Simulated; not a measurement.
Method: DFT PBE, scalar-relativistic, plane waves, PAW. All cells share a 420 eV cutoff and Γ-centred k meshes spaced at most about 0.3 Å⁻¹ (about 0.25 or finer for metals, 2π included). No spin polarisation.

Each guess is relaxed in cell and atoms at zero pressure, on a coarse mesh first where it starts far from rest and then on a converged one. The steps can't lower the symmetry of the start, but it can rise. Energies are static (0 K, no zero-point motion).

Two unrelaxed guesses for Ga2As:

A.

Space group Fd-3m:1 (No. 227). a = 7.944 Å, b = 7.944 Å, c = 7.944 Å, α = 90.00°, β = 90.00°, γ = 90.00°
```
atom  site  symmetry       x       y       z
  Ga   16d      .-3m  0.1250  0.6250  0.1250
  As    8a      -43m  0.5000  0.0000  0.5000
```

B.

Space group I4/mmm (No. 139). a = 5.315 Å, b = 5.315 Å, c = 5.257 Å, α = 90.00°, β = 90.00°, γ = 90.00°
| atom | site | symmetry | x | y | z |
| --- | --- | --- | --- | --- | --- |
| Ga | 4d | -4m2 | 0.0000 | 0.5000 | 0.2500 |
| As | 2b | 4/mmm | 0.0000 | 0.0000 | 0.5000 |

Problem. Do they relax into the same structure? If not, which is lower?

Solution. No. B ends lower, by 227 meV/atom. A: Fd-3m at 20.9 Å³/atom → Fd-3m (cubic Laves (C15) type) at 19.8 Å³/atom; B: I4/mmm at 24.8 Å³/atom → I4/mmm at 22.7 Å³/atom. Counting As atoms around Ga (those within 1.25 times the shortest such distance or 1.15 times the sum of covalent radii; the shortest distance is added where it is long for a bond), the end of A has Ga 6 from 3.2 Å and the end of B has Ga 4. End of A. Conventional cell: a = 7.800 Å. Around Ga lie 6 Ga at 2.76 Å and 6 As at 3.23 Å; around As lie 12 Ga at 3.23 Å and 4 As at 3.38 Å. End of B. Conventional cell: a = 4.885 Å, c = 5.719 Å. Ga is surrounded by 4 As at 2.83 Å, 2 Ga at 2.86 Å and 4 Ga at 3.45 Å; around As lie 8 Ga at 2.83 Å.

Ends held by symmetry can be saddle points. Neither end is the lowest form computed: that has space group C2/m (No. 12) and lies 99 meV/atom below the better end. Even the lowest of the cells shown lies +0.07 eV/atom against the elements. In I4/mmm an odd number of electrons in the primitive cell allows no gap without spin; a larger cell or a magnetic state could open one. Some structure types and database cells were kept out of the candidates from the start, so a known form may be missing.
